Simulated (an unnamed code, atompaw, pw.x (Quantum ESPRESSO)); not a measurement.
## Equation-of-state test of one PAW (atompaw) potential (potassium (K))

* Element: potassium (K)
* Generator: atompaw 4.2.0.5
* Type: PAW
* Functional: PBE
* Relativity: scalar-relativistic
* Frozen core: [Ne]
* Valence charge: 9
* Reference configuration: 3s2 3p6 4s1 4p0
* Partial waves: 3s (bound): rc 1.95 bohr; 4s (bound): rc 2.65 bohr; 3p (bound): rc 2.05 bohr; 4p (bound, empty): rc 2.65 bohr; 3d channel at -0.05 Ry: rc 2.65 bohr
* Local potential: troulliermartins scheme with l = 3 at 0 Ry, radius 2.55 bohr
* Core correction: smooth core density matched at 2.40 bohr
* Augmentation charge: besselshape compensation charge, radius 2.00 bohr; PAW radius 2.65 bohr; waves and projectors: custom polynom2 7 10 vanderbiltortho

Atomic tests: cutoffs needed: 18 Ry and 25 Ry (the cutoffs (Ry, on a coarse ladder) from which the occupation-weighted sum of valence levels, in a spherical-Bessel basis at the reference potential, stays within 10 and 1 mRy of its value at 400 Ry); ghost test: no extra level below or beside the all-electron valence levels (s, p, d, f tested) (spherical-Bessel basis up to 400 Ry, 20 bohr box); lowest eigenvalue of the overlap operator: 0.38 (s channel).

Crystal test: diamond K in pw.x 7.5, no spin, 8³ k-points, Fermi–Dirac smearing 0.01 Ry, cutoffs 40/400 Ry. The reference is all-electron LAPW (unnamed code) with the same functional, mesh and smearing; V0 and B0 come from Birch–Murnaghan fits to the pressures at five volumes. Errors are pseudo minus all-electron; Δ is the rms difference of the E(V) curves that follow from these fits, minima aligned, over ±6 % about the mean V0. Mesh and smearing are coarse, so the numbers serve the comparison and aren't converged zero-temperature values; the lattice is a test structure that the element need not adopt.

| V (Å³/atom) | P all-electron (GPa) | P pseudo (GPa) |
| --- | --- | --- |
| 106.732 | 0.06 | 0.07 |
| 109.540 | 0.03 | 0.03 |
| 112.349 | -0.00 | -0.01 |
| 115.158 | -0.03 | -0.03 |
| 117.966 | -0.06 | -0.06 |

All-electron: a0 = 9.641 Å (V0 = 112.02 Å³/atom), B0 = 1.2 GPa.

Pseudopotential: mean pressure error (GPa): +0.00; a0 (Å): 9.639; a0 error (%): -0.03; B0 error (%): +2.2; Δ (meV/atom): 0.0.

Problem. At the middle volume, how do free energy and pressure move when the wave cutoff is lowered (ecutrho held at 400 Ry)?

Solution.

```tsv
cutoff (Ry)	shift of F (meV/atom)	shift of P (GPa)
18	+84.5	-0.92
24	+1.3	-0.01
32	+0.2	+0.00
```

The 8 pw.x runs together took about 5.7 min on one core of a shared server CPU.
